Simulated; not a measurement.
The system is CuO.

```
CELL_PARAMETERS angstrom
0.00000 2.32725 2.32725
2.32725 0.00000 2.32725
2.32725 2.32725 0.00000
ATOMIC_POSITIONS crystal
Cu 0.00000 0.00000 0.00000
O 0.25000 0.25000 0.25000
```

Measurements of this composition are mostly on another form, of space group No. 15.

Program: an electronic-structure code. Alike in all runs: potentials or basis built-in PAW; no spin polarisation; cell as given; k mesh 6 × 6 × 6; cutoff (eV) 420; smearing fermi-dirac 0.05 eV; the mesh is coarse, so values aren't converged. Hardware: 2 threads of Arm Neoverse V1, on a shared host.

Task: Order these runs on this cell by their wall time, lowest first.
A. task band structure; level HSE06; points for each segment of the path 4
B. task single point; level PBE0
C. task band structure; level LDA; points for each segment of the path 14

Result: C (3 s), B (17 s), A (140 s).

Caveats: all runs use coarse meshes; an odd number of electrons without spin polarisation forces a metal; a magnetic or distorted state may lie lower; the run has no spin polarisation.

Runs at the PBE level aren't shown here.
